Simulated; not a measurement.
The calculation used DFT PBE, scalar-relativistic, plane waves, PAW, and for the lanthanide a 4f-in-core norm-conserving potential. All cells share a 660 eV cutoff and Γ-centred k meshes spaced at most about 0.3 Å⁻¹ (about 0.25 or finer for metals, 2π included). No spin polarisation in the final relaxations.

These are static total energies at zero pressure. All come from trial cells, and lower structures may exist.

Question: Which of these relaxed structures of Pr3B is the lowest in energy?
1.

```
Pr B
1.0
     0.00000    3.72101    3.72101
     3.72101    0.00000    3.72101
     3.72101    3.72101    0.00000
Pr B
3 1
Direct
  0.25000 0.25000 0.25000
  0.75000 0.75000 0.75000
  0.50000 0.50000 0.50000
  0.00000 0.00000 0.00000
```

2.

```
Pr B
1.0
     7.51344    0.00000    0.00000
    -3.75672    6.50683    0.00000
     0.00000    0.00000    4.38449
Pr B
6 2
Direct
  0.80927 0.61854 0.75000
  0.38146 0.19073 0.75000
  0.19073 0.38146 0.25000
  0.61854 0.80927 0.25000
  0.19073 0.80927 0.25000
  0.80927 0.19073 0.75000
  0.33333 0.66667 0.75000
  0.66667 0.33333 0.25000
```

3.

```
Pr B
1.0
     4.68354    0.00000    0.00000
     0.00000    4.68354    0.00000
     0.00000    0.00000    4.68354
Pr B
3 1
Direct
  0.00000 0.50000 0.50000
  0.50000 0.50000 0.00000
  0.50000 0.00000 0.50000
  0.00000 0.00000 0.00000
```

Answer: 2. It has space group P6_3/mmc (No. 194); the next, 3, with the Cu3Au (L1_2) type, space group Pm-3m (No. 221), lies 126 meV/atom higher. Counting Pr atoms around B (those within 1.25 times the shortest such distance or 1.15 times the sum of covalent radii, 1.27 where that leaves under three), the lowest has B 6 and the next has B 12. Even the lowest lies +0.39 eV/atom against the elements.

Cells relaxed within their symmetry can be saddle points. Some candidate types were left out of the draw beforehand, so a known form may be missing.

The lanthanide is trivalent by construction, without f bands, f moments or other valences. The reference runs of the other elements, and any phases without the lanthanide, used 420 eV, which shifts energies against them by under 10 meV/atom. The lanthanide's reference is the lowest of its hcp, dhcp and fcc cells.

Cost: 3 of the runs behind this (PBE cell relaxation; inputs of 4 to 8 atoms) took 62 s to 4.7 min of wall time each, on one thread of Arm Neoverse V2. Launch command: `dft run input.yaml --threads 1 --pin off --max-ram 2560MiB --backend cpu --events-out ev --progress --plain --runs-dir out`. The hosts were shared, so the times are rough. The program was a development build.
